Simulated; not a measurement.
CaS (rocksalt): gap against strain (xy shear, engineering strain (angle))

CaS built on the rocksalt prototype, relaxed with r2SCAN in a plane-wave code, then strained (xy shear, engineering strain (angle); angles, axes as in the cell below) with the atoms relaxed again within the symmetry that is left. The symmetry is Fm-3m (No. 225, cubic); conventional cell a = 5.696 Å, 23.10 Å³ an atom. Around Ca lie 6 S at 2.85 Å; around S lie 6 Ca at 2.85 Å. Calculated for a static, non-magnetic cell.

```
CELL_PARAMETERS angstrom
0.00000 2.84795 2.84795
2.84795 0.00000 2.84795
2.84795 2.84795 0.00000
ATOMIC_POSITIONS crystal
Ca 0.00000 0.00000 0.00000
S 0.50000 0.50000 0.50000
```

Gaps are the least over each mesh (PBE 8×8×8, r2SCAN 8×8×8, HSE06 6×6×6 when unstrained) and the special points, which keep their unstrained names; stress is the change from the unstrained cell, compression positive.

```csv
strain (%),"gap, PBE (eV)","gap, r2SCAN (eV)","gap, HSE06 (eV)","edges, HSE06","xy stress, r2SCAN (GPa)","energy rise, r2SCAN (meV/atom)"
-2.5,2.295,2.729,3.338,Γ → X,+0.91,1.6
-0.31,2.355,2.793,3.403,Γ → X,+0.11,0.0
0.0,2.363,2.801,3.411,Γ → X,0.00,0.0
+3.0,2.280,2.713,3.322,Γ → X,-1.09,2.4
```

The meshes of the hybrids are coarse, so their gaps aren't converged to the digits shown.

Wall times with 2 atoms in the input: PBE single point (4 runs), 1.1 to 6.7 s each; r2SCAN single point (4 runs), 2.6 to 12 s each; HSE06 single point (4 runs), 28 s to 3.5 min each. They ran on 2 to 4 threads of Arm Neoverse V1 (where recorded). The times give a sense of scale, and aren't a controlled comparison. Some hosts were shared, and the program was a development build.
